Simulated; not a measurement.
ZnCl2 in the CdCl2-type structure, relaxed with r2SCAN+rVV10, was run under altered settings. All numbers are computed, without spin polarisation but where a row says otherwise.

```yaml
crystal:
  lattice:
    - [1.76772, 1.02059, 5.80769]
    - [-1.76772, 1.02059, 5.80769]
    - [0.00000, -2.04119, 5.80769]
  atoms:
    - { symbol: Zn, position: [0.00000, 0.00000, 0.00000] }
    - { symbol: Cl, position: [0.25514, 0.25514, 0.25514] }
    - { symbol: Cl, position: [0.74486, 0.74486, 0.74486] }
```

The base run's other keys:
```yaml
kpoints:
  mp_grid: { grid: [6, 6, 6] }
hamiltonian:
  xc: pbe
scf:
  occupations: { method: fixed }
  n_extra_bands: 4
```

It takes 6 iterations with 1219 plane waves at 420 eV and 32 k points, and leaves a mean stress of +2.99 GPa. The gap over this mesh is 4.305 eV.

Outcomes, with energy and stress as changes against the base:
```csv
setting,outcome,ΔF (meV/atom),Δ mean stress (GPa),gap on the mesh (eV),iterations
"kpoints.mp_grid.shift: [0.5, 0.5, 0.5]",converged,0.0,0.00,4.378,6
scf.mixing.beta: 5.0,refused,–,–,–,–
scf.occupations: cold 0.05,converged,0.0,0.00,4.305,6
crystal.symmetry.detect: false,converged,0.0,0.00,4.305,6
scf.mixing.preconditioner: kerker,converged,0.0,0.00,4.306,7
scf.mixing.beta: 1.9,refused,–,–,–,–
basis.ecutrho_ratio: 2,"converged, warned",-4.1,+0.20,4.306,6
scf.mixing.ndim: 2,converged,0.0,0.00,4.306,7
scf.occupations: gaussian 0.2,converged,0.0,0.00,4.305,6
scf.mixing.beta: 0.05,converged,0.0,0.00,4.306,8
scf.occupations: fermi_dirac 0.001,converged,0.0,0.00,4.305,6
hamiltonian.xc: r2scan (cutoff then 500 eV),converged,–,-2.05,4.997,7
hamiltonian.xc: scan,refused,–,–,–,–
```
A dash marks a value that wasn't obtained or can't be compared. Stress is positive in compression.

- kpoints.mp_grid.shift: [0.5, 0.5, 0.5]. The free energy moves by 0.0 meV an atom, the mean stress by 0.00 GPa and the gap on the mesh by +0.072 eV (to 4.378). The gap changes mostly because other points are sampled; a mesh that misses a band edge overestimates it.
- scf.mixing.beta: 5.0. The input is refused before any iteration. Error: invalid value for `scf.mixing.beta`: must be finite and in (0, 1]; got 5
- scf.mixing.beta: 1.9. The input is refused before any iteration. Error: invalid value for `scf.mixing.beta`: must be finite and in (0, 1]; got 1.9
- basis.ecutrho_ratio: 2. The free energy moves by -4.1 meV an atom, the mean stress by +0.20 GPa and the gap on the mesh by 0.000 eV (to 4.306). A density grid this coarse aliases the density, so the change is an error. Warned: cutoff below recommended.
- hamiltonian.xc: r2scan. The cutoff follows the functional, from 420 to 500 eV. The mean stress moves by -2.05 GPa and the gap on the mesh by +0.692 eV (to 4.997). It's another functional on the same cell, so totals aren't comparable.
- hamiltonian.xc: scan. The program doesn't start. Error: YAML parse error: line 13 column 7: hamiltonian.xc: unknown variant `scan`, expected one of […]

Within 1 meV an atom, 0.1 GPa and 0.005 eV of the base stay: scf.occupations: cold 0.05; crystal.symmetry.detect: false; scf.mixing.preconditioner: kerker; scf.mixing.ndim: 2; scf.occupations: gaussian 0.2; scf.mixing.beta: 0.05; scf.occupations: fermi_dirac 0.001.

Cost: 11 of the runs behind this (inputs of 3 atoms) took 1.4 to 4.8 s of wall time each (median 1.5 s), on 4 threads (processor not recorded). Of these: PBE single point, 1.9 s. Launch command: `dft run input.yaml --threads 4 --pin off --max-ram 3686MiB --backend cpu --events-out ev --progress --plain --runs-dir out`. The program was a development build.
